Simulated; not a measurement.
Tubes are rolled from the relaxed ZnSe monolayer (P3m1, bond 2.37 Å, gap on the mesh 1.81 eV), with Zn inside where it is buckled; atoms and period are relaxed, and energies count from the flat sheet.

The calculation used DFT PBE, scalar-relativistic, plane waves, PAW.

Cutoff 420 eV, Gaussian smearing of 0.05 eV, energies at zero smearing, symmetry of each start kept, no spin polarisation.

```json
{"start": "(4,4)", "atoms": "16", "k mesh": "1×1×11", "excess energy (meV/atom)": "-61.7", "period (Å)": "3.984", "mean diameter (Å)": "9.08", "gap on the mesh (eV)": "2.14", "highest filled level or Fermi level under vacuum (eV)": "5.78"}
{"start": "(4,0)", "atoms": "16", "k mesh": "1×1×7", "excess energy (meV/atom)": "-65.0", "period (Å)": "6.637", "mean diameter (Å)": "5.50", "gap on the mesh (eV)": "2.46", "highest filled level or Fermi level under vacuum (eV)": "5.81"}
```

The gap is read on a mesh, which can miss the band edges, so it can be too wide.

Run times: 3 timed runs behind this (PBE cell relaxation; inputs of 2 to 16 atoms) took 6.4 s to 9.2 min of wall time each, on 4 threads of AMD EPYC (Zen 3) or AMD EPYC 7R43 (Zen 3). The hosts were shared with other jobs. The program was a development build.
